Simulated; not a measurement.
# Structure optimisation: silver, diamond

Method: DFT, LDA (PW92), plane waves (420 eV) with PAW, scalar-relativistic. The PAW files were generated under PBE, with cores re-solved for the functional.

k-point mesh 10×10×10, Fermi-Dirac smearing 0.1 eV, no spin polarisation. Cell and atoms relax.

Starting structure:

```yaml
crystal:
  lattice:
    - [0.0, 2.8449690438, 2.8449690438]
    - [2.8449690438, 0.0, 2.8449690438]
    - [2.8449690438, 2.8449690438, 0.0]
  atoms:
    - { symbol: Ag, position: [0.125, 0.125, 0.125] }
    - { symbol: Ag, position: [0.875, 0.875, 0.875] }
hamiltonian:
  xc: lda
  pseudopotentials:
    kind: paw
    paw:
      Ag: "pseudopotentials/Ag.paw"
basis:
  ecutwfc: 420
  fft_grid_basis: typed
kpoints:
  mp_grid: { grid: [10, 10, 10], shift: [0, 0, 0] }
magnetization:
  spin_polarized: false
scf:
  occupations: { method: fermi_dirac, width: 0.1 }
relax:
  max_steps: 60
  f_tol: 0.01
  cell: {}
```

Q: What cell does the relaxation end in?

A: Fd-3m with a = 5.930 Å; 26.07 Å³ per atom against 23.03 at the start (13.2 %).

Q: How much energy does the relaxation gain?

A: 75.6 meV per atom.

The run behind this (2 atoms in its input) took 4.6 s of wall time on 2 threads (processor not recorded). The program was a development build.
